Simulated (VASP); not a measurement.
Input of a VASP 6.6.1 run:

The input INCAR:

```
SYSTEM = ZnS
ALGO = Fast
DIPOL = 0.5 0.5 0.500
EDIFF = 1E-6
ENCUT = 520
GGA = PE
IDIPOL = 3
ISIF = 2
ISMEAR = 0
IVDW = 12
LASPH = .True.
LCHARG = .False.
LDIPOL = .True.
LREAL = .False.
LWAVE = .False.
NBANDS = 16
NELM = 100
PREC = Accurate
SIGMA = 0.02
```

File KPOINTS:

```
k-points
0
Gamma
  9 9 1
  0 0 0
```

POSCAR

```
ZnS
1.0
    3.9472802217      0.0000000000      0.0000000000
   -1.9736401109      3.3514166155      0.0000000000
    0.0000000000      0.0000000000     28.0000000000
Zn S
1 1
Direct
    0.3320144066      0.6640288132      0.5000123493
    0.6679855934      0.3359711868      0.4999876507
```

Potentials or basis: VASP PAW PBE potentials, release 64 (Zn, S).

The run is started by

```bash
$ cat potpaw_PBE.64/Zn/POTCAR potpaw_PBE.64/S/POTCAR > POTCAR
$ mpirun -np 1 vasp_std > vasp.out
```

Question: Predict the largest force.

Answer: 0.003 eV/Å.

Question: What does it give for the dispersion energy per atom?

Answer: -0.126 eV.

Question: Predict the band gap on the k mesh.

Answer: 2.42 eV, direct.

Forces in eV/Å, atoms in the order of the input:
```
Zn   0.000 -0.003  0.000
S    0.000  0.003  0.000
```

Time and hardware: the PBE+D3(BJ) single point behind this (2 atoms in its input) needed 3.4 min (wall time) on one MPI rank of Intel Xeon 6975P-C (Granite Rapids). The host was shared with other jobs.
